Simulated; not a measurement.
A crystal relaxed with r2SCAN in a plane-wave code has space group P-4m2 (No. 115) and a = 3.833 Å, c = 11.063 Å.

```
atom  site       x       y       z
   B    1a  0.0000  0.0000  0.0000
  Xx    2g  0.0000  0.5000  0.1014
  Ga    2f  0.5000  0.5000  0.2352
  Xx    2g  0.5000  0.0000  0.3674
  Ga    1d  0.0000  0.0000  0.5000
```

The r2SCAN gap is indirect, 0.80 eV (Γ to X), below the direct gap of 0.82 eV at Γ. A second conduction valley, at Γ, lies only 28 meV higher, so their order isn't settled. The HSE06 gap is indirect, 1.26 eV (Γ to X), below the direct gap of 1.29 eV at Γ. A second conduction valley, at Z, lies only 26 meV higher, so their order isn't settled. The PBE gap is indirect, 0.538 eV (Γ to X), below the direct gap of 0.543 eV at Γ. Least and direct gap differ so little that the kind isn't settled. A second conduction valley, at Γ, lies only 5 meV higher, so their order isn't settled. Meshes: r2SCAN 6×6×2, HSE06 4×4×2, PBE 6×6×2.

**Question.** Which element is Xx?
A. Bi
B. As
C. P
D. Sb

**Answer.** B. Xx is As: Ga3BAs4, ordered on the zincblende lattice (P-4m2) with 8 atoms a cell. B is surrounded by 4 As at 2.22 Å; As is surrounded by 2 B at 2.22 Å and 2 Ga at 2.42 Å; Ga is surrounded by 4 As at 2.41–2.42 Å; As is surrounded by 4 Ga at 2.41 Å; Ga is surrounded by 4 As at 2.41 Å.

These are computed values for a spin-unpolarised cell that may be hypothetical; none is a measurement.

The runs are scalar-relativistic, without spin-orbit coupling.

The meshes of the hybrids are coarse, so their gaps aren't converged to the digits shown.

Run times: 6 timed runs behind this (inputs of 8 atoms) needed 27 s to 5.4 min of wall time each (median 84 s), on 4 threads of Intel Xeon at 2.5 GHz (Skylake/Cascade Lake). Among them: PBE band structure, 27 s; r2SCAN single point, 29 s; PBE relaxation, 76 s; r2SCAN relaxation, 92 s; HSE06 single point, 5.4 min. This isn't a like-for-like benchmark. The hosts were shared, and the program was a development build.
